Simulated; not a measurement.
## Calculated ¹⁷O NMR of the central transition for PbSeO4

Cell: a COD entry, ions relaxed with PBE at fixed cell.

Space group Pnma (No. 62); a = 8.5920, b = 5.6300, c = 7.1290 Å.

```
site  Wyckoff  site symmetry       x       y       z
  Pb       4c            .m.  0.1890  0.2500  0.1782
  Se       4c            .m.  0.0623  0.2500  0.6824
  O9       4c            .m.  0.8898  0.2500  0.5807
 O13       4c            .m.  0.2113  0.2500  0.5332
 O17       8d              1  0.0776  0.0077  0.8167
```

One atom of each set is listed.

Level of theory: DFT, r2SCAN, plane waves and PAW, scalar-relativistic, 500 eV cutoff, Γ-centred 3×4×4 k-points, Fermi–Dirac smearing 0.02 eV.

¹⁷O has I = 5/2 and Q = -25.58 mb (Pyykkö 2018); at 11.7 T its Larmor frequency is ν₀ = 67.6 MHz. Only the quadrupole interaction is simulated: positions count from each site's isotropic chemical shift, and shift anisotropy, dipolar and J coupling are left out.

(1) What does the ¹⁷O spectrum (static powder) show for each site?

Results:

(1) 

```
site                               first shell  C_Q (MHz)     η  P_Q (MHz)  δ_QIS (ppm)  breadth (kHz)
  O9       1 Se at 1.65 Å; also 1 Pb at 2.53 Å      -11.1  0.05       11.1         -163           59.7
 O13  1 Se at 1.66 Å; also 3 Pb at 2.54–3.12 Å      -10.7  0.15       10.7         -152           60.2
 O17  1 Se at 1.67 Å; also 3 Pb at 2.66–3.07 Å      -10.4  0.06       10.4         -142           52.4
```

δ_QIS = −(ν_Q²/30ν₀²)[I(I+1) − 3/4](1 + η²/3) × 10⁶ ppm with ν_Q = 3|C_Q|/[2I(2I−1)]; it falls as 1/B₀² in ppm, and the breadth as 1/B₀ in kHz.

At O9, O13 and O17 V_zz points along its bond to Se (within 2°) in each case.

The largest force is 0.7 eV/Å, so the atoms aren't at the calculated equilibrium and relaxing them would move these values. The database positions were far from equilibrium, so the relaxed structure may not be the compound's real one.

The run behind this (24 atoms in its input) needed 2.7 min of wall time on one thread of Arm Neoverse V1, with a peak memory of 1.6 GiB. Command: `dft run input.yaml --threads 1 --pin off --max-ram 3072MiB --backend cpu --events-out ev --progress --plain --runs-dir out`. The host was shared, and the program was a development build.
